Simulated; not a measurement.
input.yaml

```yaml
crystal:
  lattice:
    - [0.0, 2.8449690438, 2.8449690438]
    - [2.8449690438, 0.0, 2.8449690438]
    - [2.8449690438, 2.8449690438, 0.0]
  atoms:
    - { symbol: Ag, position: [0.125, 0.125, 0.125] }
    - { symbol: Ag, position: [0.875, 0.875, 0.875] }
hamiltonian:
  xc: revpbe
  pseudopotentials:
    kind: paw
    paw:
      Ag: "pseudopotentials/Ag.paw"
basis:
  ecutwfc: 420
  fft_grid_basis: typed
kpoints:
  mp_grid: { grid: [10, 10, 10], shift: [0, 0, 0] }
magnetization:
  spin_polarized: false
scf:
  occupations: { method: fermi_dirac, width: 0.1 }
relax:
  max_steps: 60
  f_tol: 0.01
  cell: {}
```

Terminal output

```
Engine: dft, aarch64-unknown-linux-gnu
Pseudopotentials: kind: paw
Pseudopotential: Ag, paw, valence charge 19, recommended cutoff 420 eV (normal) 
Functional definition: revPBE
  parameter kappa = 1.245
  parameter beta = 0.06672455060314922
  exchange = pbe_x(kappa = kappa, mu = beta*pi^2/3)
  correlation = pbe_c(beta = beta)
Crystal: 2 atoms, lattice volume = 46.053 Å³
Basis set: ecut = 420 eV, 893 PW (Γ), exchange–correlation on 54×54×54 points (8 copies of the dense FFT grid, shifted against one another)
Bands: 23, of which v1, the nominal top of the filled ones, is band 19 counted from 1 (18 counted from 0)
Symmetry: 48 space group operations
Space group: Fd-3m (ITA 227), of the structure as read, at distance tolerance 3.6e-5 Å
k-points: 47 of 1000
Non-local potential: Ag, projectors of the file, l = 0: 3, l = 1: 2, l = 2: 2, l = 3: 1
PAW form: soft (Blöchl's): semilocal exchange-correlation on the pseudo side does not see the compensation charge
PAW frozen core: Ag, regenerated for the run's functional, and the local potential with it (the file was generated under x = pbe(κ = 0.804, μ = 0.2195149727645171), c = pbe(β = 0.06672455060314922))
PAW one-centre angular grid: Ag, 590 points (default); XC on 64 Gauss nodes
Initial density: superposition of atomic densities (neutral atoms: chi_scale 0, normalization atom), corrected by the library's trained network
Initial wavefunctions: pseudopotential atomic-orbital guess
Functional: x = revpbe(κ = 1.245, μ = 0.2195149727645171), c = pbe(β = 0.06672455060314922)
SCF iter   1: F=—  HF=-15190.373110 eV  |F-HF|=—  |Δ(HF+E_count)|=         —  Δρ=4.57e-3  dr2=9.57e-3  ethr=1.77e-3  ⟨swp⟩=5.4  Hψ=4150  notcnv=0
SCF iter   2: F=—  HF=-15190.372941 eV  |F-HF|=—  |Δ(HF+E_count)|=   1.70e-4  Δρ=1.29e-3  dr2=7.84e-4  ethr=2.52e-5  ⟨swp⟩=2.1  Hψ=1930  notcnv=0
SCF iter   3: F=—  HF=-15190.372838 eV  |F-HF|=—  |Δ(HF+E_count)|=   1.02e-4  Δρ=5.86e-4  dr2=1.63e-4  ethr=2.06e-6  ⟨swp⟩=2.0  Hψ=1214  notcnv=0
SCF iter   4: F=—  HF=-15190.372821 eV  |F-HF|=—  |Δ(HF+E_count)|=   1.71e-5  Δρ=1.68e-4  dr2=1.01e-5  ethr=4.30e-7  ⟨swp⟩=2.0  Hψ=1561  notcnv=0
SCF iter   5: F=—  HF=-15190.372814 eV  |F-HF|=—  |Δ(HF+E_count)|=   7.15e-6  Δρ=5.35e-5  dr2=1.74e-6  ethr=2.65e-8  ⟨swp⟩=2.6  Hψ=1913  notcnv=0
SCF iter   6: F=-15190.372815 eV  HF=-15190.372814 eV  |F-HF|=1.78e-7  |Δ(HF+E_count)|=   4.07e-7  Δρ=1.19e-5  dr2=5.42e-8  ethr=2.63e-10  ⟨swp⟩=3.0  Hψ=4348  notcnv=0
SCF 1 converged in 6 iterations: F = -15190.372815 eV  dr2 = 5.42e-8
relax step   1: F+E_penalty+E_count = -15190.37281452 eV  Δ(F+E_penalty+E_count) = +0.000e0 eV  max|allowed force component| = 9.252e-18 eV/Å  Δτ_max = 0.0000 Å  P = +19.187 GPa  Ω = 46.053 Å³  (6 SCF iters, dr2 threshold 1.00e-7 eV, accepted)
...
SCF iter   4: F=-15191.101487 eV  HF=-15191.101487 eV  |F-HF|=7.07e-9  |Δ(HF+E_count)|=   9.02e-8  Δρ=4.65e-6  dr2=6.37e-9  ethr=4.94e-11  ⟨swp⟩=3.0  Hψ=4413  notcnv=0
SCF 8 converged in 4 iterations: F = -15191.101487 eV  dr2 = 6.37e-9
relax step   8: F+E_penalty+E_count = -15191.10148658 eV  Δ(F+E_penalty+E_count) = -6.588e-5 eV  max|allowed force component| = 6.476e-17 eV/Å  Δτ_max = 0.0000 Å  P = +0.013 GPa  Ω = 63.426 Å³  energy of the carried Pulay correction = -3.311e-4 eV  (4 SCF iters, dr2 threshold 4.82e-8 eV, accepted)
iter 1 solved again at ethr=2.06e-8 eV; its pass at ethr=3.10e-3 eV (dr2=7.85e-6 eV) is discarded
SCF iter   1: F=—  HF=-15191.101817 eV  |F-HF|=—  |Δ(HF+E_count)|=         —  Δρ=4.61e-5  dr2=2.51e-7  ethr=2.06e-8  ⟨swp⟩=3.3  Hψ=7043  notcnv=0
SCF iter   2: F=—  HF=-15191.101817 eV  |F-HF|=—  |Δ(HF+E_count)|=   3.22e-7  Δρ=2.05e-5  dr2=7.69e-8  ethr=6.60e-10  ⟨swp⟩=2.4  Hψ=1838  notcnv=0
SCF iter   3: F=—  HF=-15191.101818 eV  |F-HF|=—  |Δ(HF+E_count)|=   7.38e-7  Δρ=9.50e-6  dr2=1.45e-8  ethr=2.02e-10  ⟨swp⟩=2.0  Hψ=1601  notcnv=0
SCF iter   4: F=—  HF=-15191.101818 eV  |F-HF|=—  |Δ(HF+E_count)|=   1.65e-7  Δρ=1.25e-6  dr2=2.00e-10  ethr=3.83e-11  ⟨swp⟩=2.0  Hψ=1942  notcnv=0
SCF iter   5: F=-15191.101818 eV  HF=-15191.101818 eV  |F-HF|=1.82e-12  |Δ(HF+E_count)|=   4.12e-9  Δρ=9.93e-8  dr2=3.66e-12  ethr=1.00e-12  ⟨swp⟩=6.0  Hψ=4878  notcnv=0
SCF 9 converged in 5 iterations: F = -15191.101818 eV  dr2 = 3.66e-12
relax step   9: F+E_penalty+E_count = -15191.10181772 eV  Δ(F+E_penalty+E_count) = -3.311e-4 eV  max|allowed force component| = 4.395e-17 eV/Å  Δτ_max = 0.0000 Å  P = +0.009 GPa  Ω = 63.426 Å³  stress off target by 8.78e-3 GPa  SCF on the basis re-selected at this cell (its energy is not comparable with the rows above)  (5 SCF iters)
basis re-selected at this cell: Δ(F+E_penalty+E_count) = -3.311e-4 eV, ΔP = -0.005 GPa vs the last step (what re-selecting the basis moved, of the pressure what is left beyond the Pulay correction that the steps carried, after the strain that the cell walked since its last selection, with what the two solves' SCF thresholds leave and, on support functions, any second-order correction that the steps lacked; it is no measure of the basis error at this ecutwfc). This SCF's stress stands 8.78e-3 GPa from its target on what of the cell is left free (relax.cell.stress_tol is 5.00e-2 GPa) and its largest allowed force component is 4.39e-17 eV/Å (relax.f_tol is 1.00e-2 eV/Å): within both
SCF converged after 5 iterations
Free energy (F): -15191.101818 eV
Harris-Foulkes:  -15191.101818 eV  (|F-HF|=1.82e-12)
Internal energy: -15191.082728 eV  (E = F + TS)
E sigma→0 (E₀):  -15191.092273 eV
Entropy (-TS):   -0.019090 eV (-9.545 meV/atom)
Fermi energy:    7.219765 eV
--- Per-component energies (eV) ---
  E_band       = -824.937006
  E_kinetic    = 1055.249241
  E_local      = -6848.219393  (includes V_loc(G=0)·N_el)
  E_nonlocal   = 160.699017
  E_hartree    = 3050.421109
  E_xc         = -367.493579
  E_vxc        = -465.635075  (∫ρ·V_xc dr)
  E_paw        = -7818.264223  (= ΣΔE_a)
  E_vpaw       = -827.873801  (= ΣTr[D̂ρ^β])
  E_aug_tail   = 0.000638  (compensation charges beyond the density's cutoff)
  E_ewald      = -4423.316619
  E_core_change = -0.158919  (= ΣΔE_core)
  E_smearing   = -0.019090  (= −TS)
  E_closure    = -0.000000  (closes the sum)
  Σ components = -15191.101818   (vs F -15191.101818, Δ=0.00e0)
--- Forces (eV/Å), atoms counted from 1 ---
  atom   1  Ag    -0.00000000    -0.00000000    -0.00000000
  atom   2  Ag     0.00000000     0.00000000     0.00000000
  max |Σ_I F_I| component: 3.24e-17 eV/Å
--- Stress (GPa, compression-positive) ---
        0.008778       0.000000       0.000000
        0.000000       0.008778       0.000000
        0.000000       0.000000       0.008778
  P = ⅓ Tr σ = 0.0088 GPa (0.088 kbar)
--- Relaxed structure (7 steps of the walk, 7 accepted, 2 SCFs on fresh bases) ---
  F+E_penalty+E_count = -15191.10181772 eV   max|allowed force component| = 4.395e-17 eV/Å   (the final SCF, on the basis selected at the relaxed cell)
  cell:  # Å, volume = 63.4257 Å³
    - [-3.069971351638065e-33, 3.1652766405509687, 3.1652766405509687]
    - [3.1652766405509687, 7.007106727078646e-35, 3.1652766405509687]
    - [3.1652766405509687, 3.1652766405509687, 7.324597297287409e-34]
  atoms:
    - { symbol: Ag, position: [0.125, 0.125, 0.125] }
    - { symbol: Ag, position: [0.8750000000000001, 0.8750000000000001, 0.8750000000000001] }
```

Timing: the revPBE relaxation behind this (2 atoms in its input) took 18 s of wall time on 2 threads of Arm Neoverse N1. The host was shared with other jobs. The program was a development build.
